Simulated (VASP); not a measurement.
# In2GaAs3 (Imm2) in VASP: relaxation of cell and atoms with PBE

Aim: the relaxation of cell and atoms of In2GaAs3 with PBE.

Program: VASP 6.6.1. These are calculated values, not measurements. Logs are shortened: lines on timing, memory, paths and dates and some standing lists are left out, and cuts for length are marked.

**1. The crystal as given**

It takes space group Imm2 (No. 44, orthorhombic). Conventional cell: a = 4.190 Å, b = 12.560 Å, c = 5.930 Å, α = 90.00°, β = 90.00°, γ = 90.00°. In (site symmetry m) is surrounded by 4 As at 2.56 to 2.57 Å. Ga (site symmetry mm2) has 4 As at 2.57 Å as nearest neighbours. As (site symmetry m) has 3 In at 2.56 to 2.57 Å and 1 Ga at 2.57 Å as nearest neighbours. As (site symmetry mm2) has 2 In at 2.57 Å and 2 Ga at 2.57 Å as nearest neighbours.

The cell was built by a generator and needn't be a form met in nature.

**2. Relaxation of cell and atoms, PBE**

File INCAR:

```
SYSTEM = In2GaAs3
PREC = Normal
ENCUT = 520
EDIFF = 1E-4
ISMEAR = 0
SIGMA = 0.15
LREAL = .False.
LASPH = .True.
NELM = 60
ALGO = Fast
ISIF = 3
LWAVE = .False.
LCHARG = .False.
GGA = PE
IBRION = 2
NSW = 24
EDIFFG = -0.08
```

File KPOINTS:

```
Automatic mesh
0
Gamma
  4 4 4
  0 0 0
```

File POSCAR:

```
In2GaAs3
1.0
   -2.0950000000      6.2800000000      2.9650000000
    2.0950000000     -6.2800000000      2.9650000000
    2.0950000000      6.2800000000     -2.9650000000
In Ga As
2 1 3
Direct
    0.6667000000      0.0000000000      0.6667000000
    0.3333000000      0.0000000000      0.3333000000
    0.0000000000      0.0000000000      0.0000000000
    0.5833000000      0.7500000000      0.8333000000
    0.9167000000      0.7500000000      0.1667000000
    0.2500000000      0.7500000000      0.5000000000
```

Potentials or basis: VASP PAW PBE potentials, release 64 (In_d, Ga_d, As).

On the command line:

```console
$ cat potpaw_PBE.64/In_d/POTCAR potpaw_PBE.64/Ga_d/POTCAR potpaw_PBE.64/As/POTCAR > POTCAR
$ mpirun -np 1 vasp_std > vasp.out
```

OUTCAR:

```text
SYSTEM = In2GaAs3
   PREC = Normal
   ENCUT = 520
   EDIFF = 1E-4
   ISMEAR = 0
   LREAL = .False.
   LASPH = .True.
   NELM = 60
   ISIF = 3
   GGA = PE
   IBRION = 2
   NSW = 24
   EDIFFG = -0.08

 ion  position               nearest neighbor table
   1  0.667  0.000  0.667-   4 2.56   6 2.57   5 2.57   5 2.57
   2  0.333  0.000  0.333-   5 2.56   6 2.57   4 2.57   4 2.57
   3  0.000  0.000  0.000-   4 2.57   5 2.57   6 2.57   6 2.57
   4  0.583  0.750  0.833-   1 2.56   3 2.57   2 2.57   2 2.57
   5  0.917  0.750  0.167-   2 2.56   3 2.57   1 2.57   1 2.57
   6  0.250  0.750  0.500-   1 2.57   2 2.57   3 2.57   3 2.57

  LATTYP: Found a body centered orthorhombic cell.
 ALAT       =     4.1900000000
 B/A-ratio  =     1.4152744630
 C/A-ratio  =     2.9976133652

  Lattice vectors:

 A1 = (  -2.0950000000,   6.2800000000,  -2.9650000000)
 A2 = (   2.0950000000,   6.2800000000,   2.9650000000)
 A3 = (   2.0950000000,  -6.2800000000,  -2.9650000000)

Analysis of symmetry for initial positions (statically):
=====================================================================
 Subroutine PRICEL returns:
 Original cell was already a primitive cell.

 Routine SETGRP: Setting up the symmetry group for a
 body centered orthorhombic supercell.

 Subroutine GETGRP returns: Found  4 space group operations
 (whereof  4 operations were pure point group operations)
 out of a pool of  8 trial point group operations.

The static configuration has the point symmetry C_2v.

Analysis of symmetry for dynamics (positions and initial velocities):
=====================================================================
 Subroutine PRICEL returns:
 Original cell was already a primitive cell.

 Routine SETGRP: Setting up the symmetry group for a
 body centered orthorhombic supercell.

 Subroutine GETGRP returns: Found  4 space group operations
 (whereof  4 operations were pure point group operations)
 out of a pool of  8 trial point group operations.

The dynamic configuration has the point symmetry C_2v.

 Subroutine INISYM returns: Found  4 space group operations
 (whereof  4 operations are pure point group operations),
 and found     1 'primitive' translations

----------------------------------------------------------------------------------------

                                     Primitive cell

  volume of cell :     156.0373

  direct lattice vectors                    reciprocal lattice vectors
[... 94 lines left out ...]
   ISIF   =      3    stress and relaxation
   ISYM   =      2    0-nonsym 1-usesym 2-fastsym
   POTIM  = 0.5000    time-step for ionic-motion
   TEBEG  =    0.0;   TEEND  =   0.0 temperature during run
   PSTRESS=    0.0 pullay stress
   NELECT =      54.0000    total number of electrons
   NUPDOWN=      -1.0000    fix difference up-down
   EMIN   =  10.00;   EMAX   =-10.00  energy-range for DOS
   EFERMI =   0.00;   METHOD = LEGACY
   ISMEAR =     0;   SIGMA  =   0.15  broadening in eV -4-tet -1-fermi 0-gaus
   EFERMI_NEDOS =   21; number of points for ismear=-14 and -15
   IALGO  =     68    algorithm
   IMIX   =      4    mixing-type and parameters
     AMIX     =   0.40;   BMIX     =  1.00
     AMIX_MAG =   1.60;   BMIX_MAG =  1.00
  volume/ion in A,a.u.               =      26.01       175.50
  Fermi-wavevector in a.u.,A,eV,Ry     =   1.149379  2.172012 17.974280  1.321072
  Thomas-Fermi vector in A             =   2.286049
   LORBIT       =      0    0 simple, 1 ext, 2 COOP (PROOUT), +10 PAW based schemes
   GGA     = PE    functional components
   LHFCALC =     F    Hartree Fock is set to
   AEXX    =    0.0000 exact exchange contribution
   IVDW    =     0    specifies the selected vdW correction
   LEPSILON=     F    determine dielectric tensor
   LRPA    =     F    only Hartree local field effects (RPA)
 conjugate gradient relaxation of ions
 non-spin polarized calculation
 RMM-DIIS sequential band-by-band and
 Gauss-broadening in eV      SIGMA  =   0.15
  energy-cutoff  :      520.00
  volume of cell :      156.04
 maximum number of plane-waves:      4251
   NGX = 27   NGY = 27   NGZ = 27

--------------------------------------- Ionic step        1  -------------------------------------------

 number of electron      54.0000038 magnetization

 Free energy of the ion-electron system (eV)
  ---------------------------------------------------
  ext. energy  EPLUGINS =         0.00000000
  ---------------------------------------------------
  free energy    TOTEN  =       -23.22071481 eV

  energy without entropy =      -23.21614649  energy(sigma->0) =      -23.21843065

------------------------ aborting loop because EDIFF is reached ----------------------------------------

  FORCE on cell =-STRESS in cart. coord.  units (eV):
  Direction    XX          YY          ZZ          XY          YZ          ZX
  --------------------------------------------------------------------------------------
  -------------------------------------------------------------------------------------
  Total        4.6490701      4.2130946      3.9569196      0.0000000      0.0000000      0.0000000
  in kB       47.7362517     43.2596929     40.6293100      0.0000000      0.0000000      0.0000000
  external PRESSURE =      43.8750849 kB  Pullay stress =       0.0000000 kB
[... 101 lines left out ...]
  FREE ENERGIE OF THE ION-ELECTRON SYSTEM (eV)
  ---------------------------------------------------
  free  energy   TOTEN  =       -23.4882189900 eV

  energy  without entropy=      -23.4839120544  energy(sigma->0) =      -23.48606552

[... ionic steps 4 to 8 ...]

--------------------------------------- Ionic step        9  -------------------------------------------

 number of electron      53.9999990 magnetization

------------------------ aborting loop because EDIFF is reached ----------------------------------------
[... 75 lines left out ...]
--------------------------------------- Ionic step       11  -------------------------------------------

 number of electron      53.9999986 magnetization

 Free energy of the ion-electron system (eV)
  ---------------------------------------------------
  ext. energy  EPLUGINS =         0.00000000
  ---------------------------------------------------
  free energy    TOTEN  =       -23.57636490 eV

  energy without entropy =      -23.57204536  energy(sigma->0) =      -23.57420513

 E-fermi :   3.7994     XC(G=0):  -8.9635

 val. band max:        3.7424462562   @ k =   0.0000   0.0000   0.0000
 cond. band min:       4.5009124798   @ k =   0.5000  -0.0000   0.0000
 fundamental gap:      0.7584662236
 Fermi energy:         3.7993710794

 k-point     1 :       0.0000    0.0000    0.0000
  band No.  band energies     occupation
      1     -10.9739      2.00000
      2     -10.9723      2.00000
      3     -10.9318      2.00000
      4     -10.9041      2.00000
      5     -10.8822      2.00000
      6     -10.6306      2.00000
[... 652 lines left out ...]
  FREE ENERGIE OF THE ION-ELECTRON SYSTEM (eV)
  ---------------------------------------------------
  free  energy   TOTEN  =       -23.5763648956 eV

  energy  without entropy=      -23.5720453649  energy(sigma->0) =      -23.57420513

 reached required accuracy - stopping structural energy minimisation
```

It took 5.6 min on 1 thread of AMD EPYC 7R43 (Zen 3), shared host; peak memory 0.27 GiB.

What came out:

```yaml
Free_energy: -23.5764 eV
Relaxed_volume: 27.66 Å³/atom
Relaxed_cell: a = 7.406 Å, b = 7.406 Å, c = 7.406 Å, α = 146.27°, β = 59.92°, γ = 132.03°
Space_group_after_relaxing_to_0.05_Å: Imm2 (No. 44)
Energy_gained_by_relaxing: 59.3 meV/atom
Ionic_steps: 11
Pressure_after_relaxing: -0.3 GPa
Largest_force_after_relaxing: 0.073 eV/Å
Band_gap_on_the_k_mesh: none (metal or under the smearing width)
```

Forces on the atoms (eV/Å):
```
In   0.000  0.025  0.016
In   0.000 -0.025  0.016
Ga   0.000  0.000 -0.073
As   0.000 -0.024  0.010
As   0.000  0.024  0.010
As   0.000  0.000  0.022
```

Step by step:
| step | energy change (eV) | largest force (eV/Å) | pressure (GPa) | volume (Å³) |
| --- | --- | --- | --- | --- |
| 1 | 0.0000 | 1.3393 | 4.39 | 156.04 |
| 2 | -0.2603 | 0.5032 | -1.80 | 172.68 |
| 3 | -0.2675 | 0.6216 | -0.89 | 169.96 |
| 4 | -0.3258 | 0.3834 | -0.51 | 167.87 |
| 5 | -0.3529 | 0.1251 | 0.22 | 165.57 |
| 6 | -0.3531 | 0.1460 | 0.30 | 165.39 |
| 7 | -0.3545 | 0.0455 | -0.88 | 166.54 |
| 8 | -0.3546 | 0.1506 | -0.13 | 166.17 |
| 9 | -0.3546 | 0.0809 | -0.06 | 166.21 |
| 10 | -0.3546 | 0.0845 | -0.13 | 166.24 |
| 11 | -0.3557 | 0.0731 | -0.26 | 165.99 |

Final structure:
```xyz
6
Lattice="-2.1483 6.4166 3.0103 2.1483 -6.4166 3.0103 2.1483 6.4166 -3.0103" Properties=species:S:1:pos:R:3 pbc="T T T"
In    2.1483    2.1222    3.0101
In    2.1483   -2.1222    3.0101
Ga    0.0000    0.0000    0.0028
As    2.1483    4.3793    1.5754
As    0.0000    2.0373    4.5857
As    2.1483    0.0000    1.3623
```

Caveat: the k mesh is coarse (spacing up to 0.46 Å⁻¹), so the values aren't converged; the relaxation stopped at a loose force limit of 0.08 eV/Å, so its end isn't a converged minimum.
